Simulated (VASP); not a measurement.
# Be4H (P6/mmm) in VASP: settings compared

One crystal, Be4H, is run at these levels: PBE, PBEsol, LDA; tasks: relaxation of cell and atoms, atomic charges.

Everything below comes from runs of VASP 6.6.1. Logs are shortened: lines on timing, memory, paths and dates and some standing lists are left out, and cuts for length are marked.

## (1) The crystal as given

It takes space group P6/mmm (No. 191, hexagonal). Conventional cell: a = 3.002 Å, b = 3.002 Å, c = 4.554 Å, α = 90.00°, β = 90.00°, γ = 120.00°. Be (site symmetry mmm) has 4 Be at 1.50 Å and 2 H at 1.50 Å as nearest neighbours. Be (site symmetry 6/mmm) is surrounded by 2 H at 2.28 Å. Around H (site symmetry 6/mmm) lie 6 Be at 1.50 Å.

The cell was built by a generator and needn't be a form met in nature.

## (2) Relaxation of cell and atoms, PBE

Contents of INCAR:

```
ALGO = Normal ; EDIFF = 1E-6
EDIFFG = -0.01 ; ENCUT = 600
GGA = PE ; IBRION = 2
ISIF = 3 ; ISMEAR = 0
LASPH = True ; LCHARG = False
LREAL = False ; LWAVE = False
NELM = 60 ; NSW = 60
PREC = Accurate ; SIGMA = 0.05
```

Contents of KPOINTS:

```
k-points
0
Gamma
  10 10 6
```

Contents of POSCAR:

```
Be4H
1.0
    3.0020168100      0.0000000000      0.0000000000
   -1.5010084000      2.5998228200      0.0000000000
    0.0000000000      0.0000000000      4.5542779400
Be H
4 1
Direct
    0.5000000000      0.0000000000      0.0000000000
    0.0000000000      0.5000000000      0.0000000000
    0.5000000000      0.5000000000      0.0000000000
    0.0000000000      0.0000000000      0.5000000000
    0.0000000000      0.0000000000      0.0000000000
```

Potentials or basis: VASP PAW PBE potentials, release 64 (Be, H).

Launch:

```bash
$ cat potpaw_PBE.64/Be/POTCAR potpaw_PBE.64/H/POTCAR > POTCAR
$ mpirun -np 1 vasp_std > vasp.out
```

OUTCAR:

```text
EDIFF = 1E-6
   EDIFFG = -0.01
   ENCUT = 600
   GGA = PE
   IBRION = 2
   ISIF = 3
   ISMEAR = 0
   LASPH = True
   LREAL = False
   NELM = 60
   NSW = 60
   PREC = Accurate

 ion  position               nearest neighbor table
   1  0.500  0.000  0.000-   3 1.50   3 1.50   5 1.50   5 1.50   2 1.50   2 1.50
   2  0.000  0.500  0.000-   5 1.50   5 1.50   3 1.50   3 1.50   1 1.50   1 1.50
   3  0.500  0.500  0.000-   1 1.50   1 1.50   2 1.50   2 1.50   5 1.50   5 1.50
   4  0.000  0.000  0.500-
   5  0.000  0.000  0.000-   2 1.50   2 1.50   1 1.50   1 1.50   3 1.50   3 1.50

  LATTYP: Found a hexagonal cell.
 ALAT       =     3.0020168100
 C/A-ratio  =     1.5170727642

  Lattice vectors:

 A1 = (   3.0020168100,   0.0000000000,   0.0000000000)
 A2 = (  -1.5010084000,   2.5998228200,   0.0000000000)
 A3 = (   0.0000000000,   0.0000000000,   4.5542779400)

Analysis of symmetry for initial positions (statically):
=====================================================================
 Subroutine PRICEL returns:
 Original cell was already a primitive cell.

 Routine SETGRP: Setting up the symmetry group for a
 hexagonal supercell.

 Subroutine GETGRP returns: Found 24 space group operations
 (whereof 24 operations were pure point group operations)
 out of a pool of 24 trial point group operations.

The static configuration has the point symmetry D_6h.

Analysis of symmetry for dynamics (positions and initial velocities):
=====================================================================
 Subroutine PRICEL returns:
 Original cell was already a primitive cell.

 Routine SETGRP: Setting up the symmetry group for a
 hexagonal supercell.

 Subroutine GETGRP returns: Found 24 space group operations
 (whereof 24 operations were pure point group operations)
 out of a pool of 24 trial point group operations.

The dynamic configuration has the point symmetry D_6h.

 Subroutine INISYM returns: Found 24 space group operations
 (whereof 24 operations are pure point group operations),
 and found     1 'primitive' translations

----------------------------------------------------------------------------------------

                                     Primitive cell

  volume of cell :      35.5448

  direct lattice vectors                    reciprocal lattice vectors
     3.002016810  0.000000000  0.000000000     0.333109394  0.192320798  0.000000000
    -1.501008400  2.599822820  0.000000000     0.000000000  0.384641596  0.000000000
     0.000000000  0.000000000  4.554277940     0.000000000  0.000000000  0.219573775

  length of vectors
     3.002016810  3.002016807  4.554277940     0.384641596  0.384641596  0.219573775

  position of ions in fractional coordinates (direct lattice)
     0.500000000  0.000000000  0.000000000
     0.000000000  0.500000000  0.000000000
     0.500000000  0.500000000  0.000000000
     0.000000000  0.000000000  0.500000000
     0.000000000  0.000000000  0.000000000

  ion indices of the primitive-cell ions
   primitive index   ion index
                 1           1
                 2           2
                 3           3
                 4           4
                 5           5

----------------------------------------------------------------------------------------

 KPOINTS: k-points

Automatic generation of k-mesh.
 Grid dimensions read from file:
 generate k-points for:   10   10    6

 Generating k-lattice:

  Cartesian coordinates                     Fractional coordinates (reciprocal lattice)
     0.033310939  0.019232080  0.000000000     0.100000000  0.000000000  0.000000000
     0.000000000  0.038464160  0.000000000     0.000000000  0.100000000  0.000000000
     0.000000000  0.000000000  0.036595629     0.000000000  0.000000000  0.166666667

  Length of vectors
     0.038464160  0.038464160  0.036595629

  Shift w.r.t. Gamma in fractional coordinates (k-lattice)
     0.000000000  0.000000000  0.000000000

 Subroutine IBZKPT returns following result:
 ===========================================

 Found     56 irreducible k-points:

 Following reciprocal coordinates:
            Coordinates               Weight
  0.000000  0.000000  0.000000      1.000000
  0.100000  0.000000  0.000000      6.000000
  0.200000  0.000000  0.000000      6.000000
  0.300000 -0.000000  0.000000      6.000000
  0.400000  0.000000  0.000000      6.000000
  0.500000 -0.000000  0.000000      3.000000
[... 16 lines left out ...]
  0.300000  0.100000  0.166667     24.000000
  0.400000  0.100000  0.166667     24.000000
 [... further k-points ...]
   k-points           NKPTS =     56   k-points in BZ     NKDIM =     56   number of bands    NBANDS=      8
   number of dos      NEDOS =    301   number of ions     NIONS =      5
   total plane-waves  NPLWV =  20736
   dimension x,y,z NGX =    24 NGY =   24 NGZ =   36
   dimension x,y,z NGXF=    48 NGYF=   48 NGZF=   72
   ions per type =               4   1
[... 76 lines left out ...]
  ---------------------------------------------------
  free  energy   TOTEN  =       -13.0233597866 eV

  energy  without entropy=      -13.0184615194  energy(sigma->0) =      -13.02091065

 E-fermi :   2.6283     XC(G=0):  -8.7483

 val. band max:        2.6185178724   @ k =   0.2000   0.1000   0.1667
 cond. band min:       2.6419772925   @ k =   0.4000   0.0000   0.0000
 fundamental gap:      0.0234594201
 Fermi energy:         2.6283186691

 k-point     1 :       0.0000    0.0000    0.0000
  band No.  band energies     occupation
      1      -6.7026      2.00000
      2       0.6937      2.00000
      3       0.8062      2.00000
      4       2.1397      2.00000
      5       2.2973      2.00000
      6       2.2973      2.00000
      7       3.9276      0.00000
      8       9.1278      0.00000
[... 243 lines left out ...]
 k-point    24 :       0.4000    0.1000    0.1667
  band No.  band energies     occupation
      1      -5.2899      2.00000
      2      -2.6691      2.00000
      3      -0.3992      2.00000
      4       1.7847      2.00000
      5       2.6635      0.31970
      6       3.0146      0.00000
      7       6.2517      0.00000
      8       6.5371      0.00000

 [... further k-points ...]

 E-fermi :  10.1178     XC(G=0): -11.7437

 val. band max:       10.0945175631   @ k =   0.4000   0.2000   0.5000
 cond. band min:      10.1187221141   @ k =   0.3000   0.3000   0.1667
 fundamental gap:      0.0242045510
 Fermi energy:        10.1178483296

 k-point     1 :       0.0000    0.0000    0.0000
  band No.  band energies     occupation
      1      -4.3682      2.00000
      2       2.3618      2.00000
      3       2.3618      2.00000
      4       2.7137      2.00000
      5       4.8165      2.00000
      6       9.5172      2.00000
      7       9.5172      2.00000
      8      20.5383      0.00000
[... 243 lines left out ...]
 k-point    24 :       0.4000    0.1000    0.1667
  band No.  band energies     occupation
      1      -2.7177      2.00000
      2      -0.0147      2.00000
      3       2.2730      2.00000
      4       4.6635      2.00000
      5       9.9346      2.00000
      6      11.3674      0.00000
      7      14.1480      0.00000
      8      16.4959      0.00000

 [... further k-points ...]

 E-fermi :   4.9765     XC(G=0): -10.0194

 val. band max:        4.9751645074   @ k =   0.2000   0.2000   0.5000
 cond. band min:       5.0945823392   @ k =   0.0000   0.0000   0.5000
 fundamental gap:      0.1194178318
 Fermi energy:         4.9765319889

 k-point     1 :       0.0000    0.0000    0.0000
  band No.  band energies     occupation
      1      -6.2550      2.00000
      2       2.3651      2.00000
      3       2.3829      2.00000
      4       2.3829      2.00000
      5       2.7673      2.00000
      6       8.1111      0.00000
      7       8.1804      0.00000
      8       8.1804      0.00000
[... 243 lines left out ...]
 k-point    24 :       0.4000    0.1000    0.1667
  band No.  band energies     occupation
      1      -4.9178      2.00000
      2      -1.7195      2.00000
      3       0.7285      2.00000
      4       3.3422      2.00000
      5       6.7103      0.00000
      6       8.1616      0.00000
      7      10.1652      0.00000
      8      11.2180      0.00000

 [... further k-points ...]

[... ionic steps 4 to 14 ...]

--------------------------------------- Ionic step       15  -------------------------------------------

 number of electron       8.9999997 magnetization

------------------------ aborting loop because EDIFF is reached ----------------------------------------
[... 73 lines left out ...]
--------------------------------------- Ionic step       17  -------------------------------------------

 number of electron       8.9999997 magnetization

 Free energy of the ion-electron system (eV)
  ---------------------------------------------------
  ext. energy  EPLUGINS =         0.00000000
  ---------------------------------------------------
  free energy    TOTEN  =       -14.95208001 eV

  energy without entropy =      -14.94985847  energy(sigma->0) =      -14.95096924

 E-fermi :   4.7564     XC(G=0):  -9.8458

 val. band max:        4.6318721406   @ k =   0.2000   0.0000   0.0000
 cond. band min:       4.7670648036   @ k =   0.4000   0.2000   0.3333
 fundamental gap:      0.1351926630
 Fermi energy:         4.7563904643

 k-point     1 :       0.0000    0.0000    0.0000
  band No.  band energies     occupation
      1      -6.2825      2.00000
      2       1.9751      2.00000
      3       1.9751      2.00000
      4       1.9995      2.00000
      5       2.1136      2.00000
      6       7.1862      0.00000
      7       7.1862      0.00000
      8       8.4347      0.00000
[... 243 lines left out ...]
 k-point    24 :       0.4000    0.1000    0.1667
  band No.  band energies     occupation
      1      -4.9781      2.00000
      2      -1.9578      2.00000
      3       0.3738      2.00000
      4       2.8689      2.00000
      5       6.4415      0.00000
      6       7.9001      0.00000
      7       9.5964      0.00000
      8      10.4262      0.00000

 [... further k-points ...]
[... 5 lines left out ...]
  --------------------------------------------------------------------------------------
  -------------------------------------------------------------------------------------
  Total        0.0294758      0.0294758     -0.0104498      0.0000000     -0.0000000      0.0000000
  in kB        1.1034457      1.1034457     -0.3911962      0.0000000     -0.0000000      0.0000000
  external PRESSURE =       0.6052317 kB  Pullay stress =       0.0000000 kB
[... 20 lines left out ...]
  FREE ENERGIE OF THE ION-ELECTRON SYSTEM (eV)
  ---------------------------------------------------
  free  energy   TOTEN  =       -14.9520800111 eV

  energy  without entropy=      -14.9498584706  energy(sigma->0) =      -14.95096924

 reached required accuracy - stopping structural energy minimisation
```

Wall time 1.9 min (1 thread of AMD EPYC 9R45 (Zen 5), shared host); peak memory 0.13 GiB.

Results:

- Free energy: -14.9521 eV
- Relaxed volume: 8.56 Å³/atom
- Relaxed cell: a = 4.223 Å, b = 4.223 Å, c = 2.771 Å, α = 90.00°, β = 90.00°, γ = 120.00°
- Space group after relaxing (to 0.05 Å): P6/mmm (No. 191)
- Energy gained by relaxing: 2128.8 meV/atom
- Ionic steps: 17
- Pressure after relaxing: 0.1 GPa
- Band gap on the k mesh: none (metal or under the smearing width)

The path:
```csv
step,energy change (eV),largest force (eV/Å),pressure (GPa),volume (Å³)
1,0.0000,0.0000,99.60,35.54
2,-8.7123,0.0000,-5.36,61.34
3,-8.7153,0.0000,-5.74,61.70
4,-9.1446,0.0000,-5.67,58.11
5,-10.1991,0.0000,-1.51,47.13
6,1.2309,0.0000,167.00,24.12
7,-10.2748,0.0000,-0.76,46.10
8,-10.0935,0.0000,20.71,35.27
9,-10.5025,0.0000,2.63,42.67
10,-10.5393,0.0000,9.24,38.99
11,-10.5729,0.0000,6.26,40.42
12,-10.6273,0.0000,-0.31,42.71
13,-10.6394,0.0000,1.55,41.98
14,-10.6395,0.0000,1.35,42.05
15,-10.6395,0.0000,1.44,42.02
16,-10.6439,0.0000,0.20,42.71
17,-10.6440,0.0000,0.06,42.80
```

Final structure:
```
CELL_PARAMETERS angstrom
4.22293 0.00000 0.00000
-2.11146 3.65716 0.00000
0.00000 0.00000 2.77120
ATOMIC_POSITIONS crystal
Be 0.50000 0.00000 0.00000
Be 0.00000 0.50000 0.00000
Be 0.50000 0.50000 0.00000
Be 0.00000 0.00000 0.50000
H 0.00000 0.00000 0.00000
```

Levels at points of the mesh, in eV from the Fermi level:
```
           k point  band 1  band 2  band 3  band 4  band 5  band 6  band 7  band 8
(0.00, 0.00, 0.00)  -11.04   -2.78   -2.78   -2.76   -2.64    2.43    2.43    3.68
(0.50, 0.00, 0.00)   -9.97   -7.30   -3.96   -3.29    3.73    4.85    5.41    5.53
(0.00, 0.00, 0.50)   -9.08   -5.46   -0.89   -0.28    0.75    0.75    3.21    3.21
(0.50, 0.00, 0.50)   -8.77   -3.37   -3.17   -2.55   -1.32    0.91    0.97    3.51
```

Caveat: the volume moved by over 15 % at a fixed basis, so the end points are rough.

## (3) Relaxation of cell and atoms, PBEsol

Contents of INCAR:

```
SYSTEM = Be4H
PREC     = Accurate       ! precision mode
ENCUT    = 600            ! plane-wave cutoff, eV
EDIFF    = 1E-6           ! SCF threshold, eV
ISMEAR   = 0              ! smearing method
SIGMA    = 0.05           ! smearing width, eV
LREAL    = .False.        ! projectors in reciprocal space
LASPH    = .True.         ! aspherical terms in the spheres
NELM     = 80             ! most SCF steps
ALGO     = Normal         ! electronic algorithm
ISIF     = 3              ! what is computed and relaxed
LWAVE    = .False.        ! write WAVECAR
LCHARG   = .False.        ! write CHGCAR
GGA      = PS             ! functional
IBRION   = 2              ! ionic algorithm
NSW      = 60             ! ionic steps
EDIFFG   = -0.005         ! ionic threshold
```

Contents of KPOINTS:

```
regular mesh
0
Gamma
  10 10 6
  0 0 0
```

POSCAR is that of step 2.

Potentials or basis: VASP PAW PBE potentials, release 64 (Be, H).

Launch:

```bash
$ cat potpaw_PBE.64/Be/POTCAR potpaw_PBE.64/H/POTCAR > POTCAR
$ mpirun -np 1 vasp_std > vasp.out
```

It took 2.1 min on 1 thread of AMD EPYC 9R45 (Zen 5), shared host; peak memory 0.13 GiB.

The run converged. Its results:

```yaml
Free_energy: -15.8362 eV
Relaxed_volume: 8.49 Å³/atom
Relaxed_cell: a = 4.214 Å, b = 4.214 Å, c = 2.759 Å, α = 90.00°, β = 90.00°, γ = 120.00°
Space_group_after_relaxing_to_0.05_Å: P6/mmm (No. 191)
Energy_gained_by_relaxing: 2126.2 meV/atom
Ionic_steps: 19
Pressure_after_relaxing: 0.0 GPa
Band_gap_on_the_k_mesh: none (metal or under the smearing width)
```

The path:
| step | energy change (eV) | largest force (eV/Å) | pressure (GPa) | volume (Å³) |
| --- | --- | --- | --- | --- |
| 1 | 0.0000 | 0.0000 | 98.16 | 35.54 |
| 2 | -8.6351 | 0.0000 | -5.75 | 60.85 |
| 3 | -8.6391 | 0.0000 | -6.19 | 61.25 |
| 4 | -9.1122 | 0.0000 | -5.96 | 57.46 |
| 5 | -10.2536 | 0.0000 | -1.05 | 45.82 |
| 6 | 11.9192 | 0.0000 | 281.18 | 21.34 |
| 7 | -10.3132 | 0.0000 | -0.41 | 45.07 |
| 8 | -9.6180 | 0.0000 | 28.61 | 33.39 |
| 9 | -10.4938 | 0.0000 | 2.39 | 42.38 |
| 10 | -10.3881 | 0.0000 | 14.02 | 36.89 |
| 11 | -10.5642 | 0.0000 | 5.54 | 40.42 |
| 12 | -10.5655 | 0.0000 | 6.37 | 39.99 |
| 13 | -10.6157 | 0.0000 | -0.06 | 42.21 |
| 14 | -10.6251 | 0.0000 | 1.68 | 41.54 |
| 15 | -10.6251 | 0.0000 | 1.53 | 41.59 |
| 16 | -10.6308 | 0.0000 | 0.21 | 42.32 |
| 17 | -10.6308 | 0.0000 | 0.08 | 42.39 |
| 18 | -10.6308 | 0.0000 | 0.05 | 42.41 |
| 19 | -10.6308 | 0.0000 | -0.02 | 42.44 |

Final structure:
```
Be H
1.0
     4.21404    0.00000    0.00000
    -2.10702    3.64946    0.00000
     0.00000    0.00000    2.75934
Be H
4 1
Cartesian
  2.1070 0.0000 0.0000
  -1.0535 1.8247 0.0000
  1.0535 1.8247 0.0000
  -2.1070 3.6495 1.3797
  -2.1070 3.6495 0.0000
```

Levels at points of the mesh, in eV from the Fermi level:
| k point | band 1 | band 2 | band 3 | band 4 | band 5 | band 6 | band 7 | band 8 |
| --- | --- | --- | --- | --- | --- | --- | --- | --- |
| (0.00, 0.00, 0.00) | -11.08 | -2.84 | -2.84 | -2.78 | -2.61 | 2.43 | 2.43 | 3.71 |
| (0.50, 0.00, 0.00) | -10.00 | -7.35 | -3.97 | -3.34 | 3.80 | 4.85 | 5.40 | 5.56 |
| (0.00, 0.00, 0.50) | -9.10 | -5.52 | -0.87 | -0.19 | 0.73 | 0.73 | 3.20 | 3.88 |
| (0.50, 0.00, 0.50) | -8.80 | -3.43 | -3.13 | -2.58 | -1.28 | 0.87 | 0.97 | 3.51 |

Caveat: the volume moved by over 15 % at a fixed basis, so the end points are rough; the PAW data sets were made with another functional, which shifts forces and pressure a little.

## (4) Atomic charges, LDA (cell strained at random at fixed volume)

Contents of INCAR:

```
PREC = Accurate
ENCUT = 500
EDIFF = 1E-6
ISMEAR = -1
SIGMA = 0.05
LREAL = False
LASPH = True
NELM = 100
ALGO = Normal
ISIF = 2
LWAVE = False
LCHARG = False
GGA = CA
LORBIT = 11
```

Contents of KPOINTS:

```
regular mesh
0
Gamma
  10 10 6
```

Contents of POSCAR:

```
Be4H
1.0
    3.0129650000     -0.0440970000      0.0264880000
   -1.5446720000      2.5843490000     -0.0139440000
    0.0401840000     -0.0012260000      4.6055370000
Be H
4 1
Cartesian
    1.5064825000     -0.0220485000      0.0132440000
   -0.7723360000      1.2921745000     -0.0069720000
    0.7341465000      1.2701260000      0.0062720000
    0.0200920000     -0.0006130000      2.3027685000
    0.0000000000      0.0000000000      0.0000000000
```

Potentials or basis: VASP PAW LDA potentials, release 64 (Be, H).

Launch:

```bash
$ cat potpaw_LDA.64/Be/POTCAR potpaw_LDA.64/H/POTCAR > POTCAR
$ mpirun -np 1 vasp_std > vasp.out
```

It took 46 s on 1 thread of AMD EPYC 9R45 (Zen 5), shared host; peak memory 0.17 GiB.

The run converged. Its results:

```
Free energy                                           : -6.2943 eV
Pressure                                              : 96.6 GPa
Band gap on the k mesh                                : none (metal or under the smearing width)
Valence electrons inside the program's atomic spheres : Be 2.29, 2.28, 2.23, 0.66; H 0.67
```

Stress tensor (GPa, compression positive):
```
151.45   5.20   1.94
  5.20 157.76  -0.03
  1.94  -0.03 -19.49
```

Levels at points of the mesh, in eV from the Fermi level:
```tsv
k point	band 2	band 3	band 4	band 5	band 6	band 7
(0.00, 0.00, 0.00)	-6.32	-4.02	-3.05	0.46	1.26	5.56
(0.50, 0.00, 0.00)	-5.69	-2.61	-0.83	-0.74	0.66	1.09
(0.00, 0.50, 0.00)	-5.68	-2.62	-0.81	-0.72	0.65	1.09
(0.50, 0.50, 0.00)	-5.89	-2.38	-1.10	-1.04	0.55	0.76
(0.00, 0.00, 0.50)	-8.20	-3.04	0.57	1.37	1.40	1.42
(0.50, 0.00, 0.50)	-4.91	-3.55	-2.43	-2.42	2.03	4.54
(0.00, 0.50, 0.50)	-4.90	-3.55	-2.43	-2.43	2.01	4.64
(0.50, 0.50, 0.50)	-5.13	-3.74	-2.76	-2.16	2.60	4.36
```

## (5) For comparison

An earlier run on the cell as given: functional PBE; potentials or basis VASP PAW PBE potentials, release 64 (Be, H); cutoff 520 eV; k mesh 10 × 10 × 6; occupations fermi-dirac, width 0.05 eV; no spin polarisation.

* Pressure: 99.5 GPa
* Band gap on the k mesh: none (metal or under the smearing width)

## (6) Summary

```tsv
task	level	potentials or basis	cell	cutoff (eV)	smearing	gap on the mesh (eV)	pressure (GPa)	relaxed volume (Å³/atom)
relaxation of cell and atoms	PBE	VASP PAW PBE potentials, release 64 (Be, H)	relaxed	600	gaussian 0.05 eV	none	0.1	8.56
relaxation of cell and atoms	PBEsol	VASP PAW PBE potentials, release 64 (Be, H)	relaxed	600	gaussian 0.05 eV	none	0.0	8.49
atomic charges	LDA	VASP PAW LDA potentials, release 64 (Be, H)	cell strained at random at fixed volume	500	fermi-dirac 0.05 eV	none	96.6	-
single point	PBE	VASP PAW PBE potentials, release 64 (Be, H)	as given	520	fermi-dirac 0.05 eV	none	99.5	-
```

Alike in all rows: no spin polarisation; k mesh 10 × 10 × 6.

Caveats: the volume moved by over 15 % at a fixed basis, so the end points are rough (some runs); the PAW data sets were made with another functional, which shifts forces and pressure a little (some runs); the pressure on the cell as given is tens of GPa (some runs).

Absolute energies hang on the potentials; compare differences alone.
